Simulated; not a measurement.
# ZnF$_{2}$ (Pnma) at 3 levels of theory

One geometry, relaxed with PBE; plane waves with PAW potentials, scalar-relativistic. No spin polarisation. Gaps are the least over mesh and band path; pressure is positive in compression.

```cif
data_structure
_symmetry_space_group_name_H-M 'Pnma'
_symmetry_Int_Tables_number 62
_cell_length_a 10.1000
_cell_length_b 3.1721
_cell_length_c 4.9629
_cell_angle_alpha 90.000
_cell_angle_beta 90.000
_cell_angle_gamma 90.000
_cell_volume 159.01
loop_
_atom_site_label
_atom_site_type_symbol
_atom_site_symmetry_multiplicity
_atom_site_Wyckoff_symbol
_atom_site_fract_x
_atom_site_fract_y
_atom_site_fract_z
_atom_site_occupancy
Zn1 Zn 4 c 0.63570 0.25000 0.04655 1
F1 F 4 c 0.77181 0.25000 0.35075 1
F2 F 4 c 0.46867 0.25000 0.79284 1
```

```json
{"level": "PBE", "cutoff (eV)": "420", "k mesh": "4×8×6", "gap (eV)": "3.80", "pressure (GPa)": "0.0"}
{"level": "r2SCAN", "cutoff (eV)": "500", "k mesh": "4×8×6", "gap (eV)": "4.48", "pressure (GPa)": "-5.3"}
{"level": "LDA", "cutoff (eV)": "420", "k mesh": "4×8×6", "gap (eV)": "3.58", "pressure (GPa)": "-9.3"}
```

The cell was found from a structure generator's guess, not taken from experiment.

Wall times with 12 atoms in the input, where recorded: LDA single point, 3.9 min; PBE single point, 4.1 min; r2SCAN single point, 6.4 min; PBE cell relaxation, 11 min. They ran on one thread of Arm Neoverse V1. Each time covers all that its run computed. The hosts were shared, and the program was a development build.
